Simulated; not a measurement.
An input:

```yaml
crystal:
  lattice:
    - [-1.6301190851, 1.6301190851, 1.6301190851]
    - [1.6301190851, -1.6301190851, 1.6301190851]
    - [1.6301190851, 1.6301190851, -1.6301190851]
  atoms:
    - { symbol: Ti, position: [0.0, 0.0, 0.0] }
hamiltonian:
  xc: pbe
  pseudopotentials:
    kind: paw_fr
    paw:
      Ti: "pseudopotentials/Ti.paw"
basis:
  ecutwfc: 420
  fft_grid_basis: typed
kpoints:
  mp_grid: { grid: [14, 14, 14], shift: [0, 0, 0] }
magnetization:
  noncollinear: true
  spin_orbit: true
scf:
  occupations: { method: fermi_dirac, width: 0.1 }
```

and its output:

```
Engine: dft, x86_64-unknown-linux-gnu
Pseudopotentials: kind: paw_fr
Pseudopotential: Ti, paw_fr, valence charge 12, recommended cutoff 420 eV (normal) 
Functional definition: PBE
  parameter kappa = 0.804
  parameter beta = 0.06672455060314922
  exchange = pbe_x(kappa = kappa, mu = beta*pi^2/3)
  correlation = pbe_c(beta = beta)
non-collinear run that drives no moment, with spin-orbit: no starting moment large enough to seed its density (crystal.atoms[].spin), no starting occupations that ask for one, no magnetisation constraint and no magnetic field, so the semilocal B_xc is pinned to zero
Crystal: 1 atoms, lattice volume = 17.327 Å³
Basis set: ecut = 420 eV, 321 PW (Γ)
Bands: 20, of which v1, the nominal top of the filled ones, is band 12 counted from 1 (11 counted from 0)
Symmetry: 48 space group operations + 48 with time reversal
Magnetic group: BNS 229.141 (UNI 1643), of the structure as read, at distance tolerance 2.6e-5 Å
k-points: 104 of 2744
Projection manifold: j_resolved (fully-relativistic pseudo-atomic orbitals)
Non-local potential: Ti, projectors of the file, l = 0: 3, l = 1: 4, l = 2: 6, l = 3: 2
PAW form: soft (Blöchl's): semilocal exchange-correlation on the pseudo side does not see the compensation charge
PAW one-centre angular grid: Ti, 590 points (default); XC on 96 Gauss nodes
Initial density: superposition of atomic densities (chi_scale 0.1, normalization cell)
Initial wavefunctions: pseudopotential atomic-orbital guess
Functional: x = pbe(κ = 0.804, μ = 0.2195149727645171), c = pbe(β = 0.06672455060314922)
SCF iter   1: F=—  HF=-2499.828991 eV  |F-HF|=—  |Δ(HF+E_count)|=         —  Δρ=5.17e-2  dr2=5.20e-1  dr2_m=0.00e0 (ungated)  ethr=3.10e-3  |M|=0.00e0 ∫|m|=0.00e0 μB  |m|>n=0.0e0 m-floor=0.0e0 τ_xc=0.0e0  β_m=0.30  ⟨swp⟩=7.6  Hψ=5958  notcnv=0  defer=4
SCF iter   2: F=—  HF=-2499.671943 eV  |F-HF|=—  |Δ(HF+E_count)|=   1.57e-1  Δρ=1.37e-2  dr2=3.76e-2  dr2_m=0.00e0 (ungated)  ethr=3.10e-3  |M|=0.00e0 ∫|m|=0.00e0 μB  |m|>n=0.0e0 m-floor=0.0e0 τ_xc=0.0e0  β_m=0.35  ⟨swp⟩=2.8  Hψ=2109  notcnv=0  defer=100
SCF iter   3: F=—  HF=-2499.663380 eV  |F-HF|=—  |Δ(HF+E_count)|=   8.56e-3  Δρ=5.57e-3  dr2=2.39e-3  dr2_m=0.00e0 (ungated)  ethr=3.13e-4  |M|=0.00e0 ∫|m|=0.00e0 μB  |m|>n=0.0e0 m-floor=0.0e0 τ_xc=0.0e0  β_m=0.64  ⟨swp⟩=2.2  Hψ=1580  notcnv=0  defer=100
SCF iter   4: F=—  HF=-2499.663542 eV  |F-HF|=—  |Δ(HF+E_count)|=   1.62e-4  Δρ=5.81e-4  dr2=4.47e-5  dr2_m=0.00e0 (ungated)  ethr=1.99e-5  |M|=0.00e0 ∫|m|=0.00e0 μB  |m|>n=0.0e0 m-floor=0.0e0 τ_xc=0.0e0  β_m=0.80  ⟨swp⟩=2.0  Hψ=1853  notcnv=0  defer=100
SCF iter   5: F=—  HF=-2499.663532 eV  |F-HF|=—  |Δ(HF+E_count)|=   1.01e-5  Δρ=2.14e-4  dr2=6.89e-6  dr2_m=0.00e0 (ungated)  ethr=3.73e-7  |M|=0.00e0 ∫|m|=0.00e0 μB  |m|>n=0.0e0 m-floor=0.0e0 τ_xc=0.0e0  β_m=0.87  ⟨swp⟩=2.1  Hψ=1685  notcnv=0  defer=100
SCF iter   6: F=—  HF=-2499.663531 eV  |F-HF|=—  |Δ(HF+E_count)|=   1.55e-6  Δρ=3.87e-5  dr2=2.21e-7  dr2_m=0.00e0 (ungated)  ethr=5.74e-8  |M|=0.00e0 ∫|m|=0.00e0 μB  |m|>n=0.0e0 m-floor=0.0e0 τ_xc=0.0e0  β_m=0.92  ⟨swp⟩=2.3  Hψ=1396  notcnv=0  defer=100
SCF iter   7: F=-2499.663531 eV  HF=-2499.663531 eV  |F-HF|=1.54e-9  |Δ(HF+E_count)|=   4.25e-8  Δρ=4.05e-6  dr2=2.45e-9  dr2_m=0.00e0 (ungated)  ethr=8.33e-10  |M|=0.00e0 ∫|m|=0.00e0 μB  |m|>n=0.0e0 m-floor=0.0e0 τ_xc=0.0e0  ⟨swp⟩=2.0  Hψ=2097  notcnv=0
SCF 1 converged in 7 iterations: F = -2499.663531 eV  dr2 = 2.45e-9
SCF converged after 7 iterations
Magnetization: |M| = 0.0000 μB,  M = (+0.0000, +0.0000, +0.0000) μB
Absolute magnetization: 0.0000 μB (∫|m|)
  site 0: m = (+0.0000, +0.0000, +0.0000) μB, |m| = 0.0000 μB  (R = 1.16 Å)
Free energy (F): -2499.663531 eV
Harris-Foulkes:  -2499.663531 eV  (|F-HF|=1.54e-9)
Internal energy: -2499.586388 eV  (E = F + TS)
E sigma→0 (E₀):  -2499.624959 eV
Entropy (-TS):   -0.077142 eV (-77.142 meV/atom)
Fermi energy:    13.163240 eV
--- Per-component energies (eV) ---
  E_band       = -156.183045
  E_kinetic    = 272.727016
  E_local      = -812.073552  (includes V_loc(G=0)·N_el)
  E_nonlocal   = 8.415456
  E_hartree    = 333.931123
  E_xc         = -97.431160
  E_vxc        = -121.892801  (∫ρ·V_xc dr)
  E_paw        = -1047.858242  (= ΣΔE_a)
  E_vpaw       = -171.219690  (= ΣTr[D̂ρ^β])
  E_aug_tail   = 0.000122  (compensation charges beyond the density's cutoff)
  E_ewald      = -1157.297151
  E_smearing   = -0.077142  (= −TS)
  E_closure    = -0.000000  (closes the sum)
  Σ components = -2499.663531   (vs F -2499.663531, Δ=0.00e0)
```

Time and hardware: the run behind this took 5.4 s of wall time on one thread (processor not recorded). The program was a development build.
